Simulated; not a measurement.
# EuP: reading a single point

```yaml
crystal:
  lattice:
    - [0.00000, 2.92667, 2.92667]
    - [2.92667, 0.00000, 2.92667]
    - [2.92667, 2.92667, 0.00000]
  atoms:
    - { symbol: Eu, position: [0.00000, 0.00000, 0.00000] }
    - { symbol: P, position: [0.50000, 0.50000, 0.50000] }
```

Method: r2SCAN, collinear spin; PAW, plane waves to 500 eV, 7×7×7 Γ-centred mesh, fermi-dirac occupations (width 0.1 eV), atoms fixed.

Magnetic state (reached from a saved solution, and it need not be the lowest): Eu1 up.

**Electronic structure.** It is a metal, with about 3.3 states/eV a cell as the mean within 0.25 eV of the Fermi level, mostly Eu f (63 %) and P p (24 %).
**Moments.** Eu1 +6.50 μB of spin moment in Bader basins; net size 6.25 μB a cell.
**Formation energy.** -1.29 eV an atom against the elements' usual phases (free molecules for gases, crystals otherwise, with no correction for O₂ or N₂), so it is bound against them; other compounds may still compete. Relaxing would lower it.
**Contacts.** Eu–P at 2.93 Å: least valence density 0.24 e/Å³ and ELF 0.24 there. These are pseudo-fields; inside the PAW spheres they differ from the all-electron ones.

Origin: a known structure type with other elements, at an estimated volume, so it need not be a known compound. Caveats: f shells without a U or exact exchange are poorly placed.

The run behind this (2 atoms in its input) took 14 s of wall time on one thread (processor not recorded). The program was a development build.
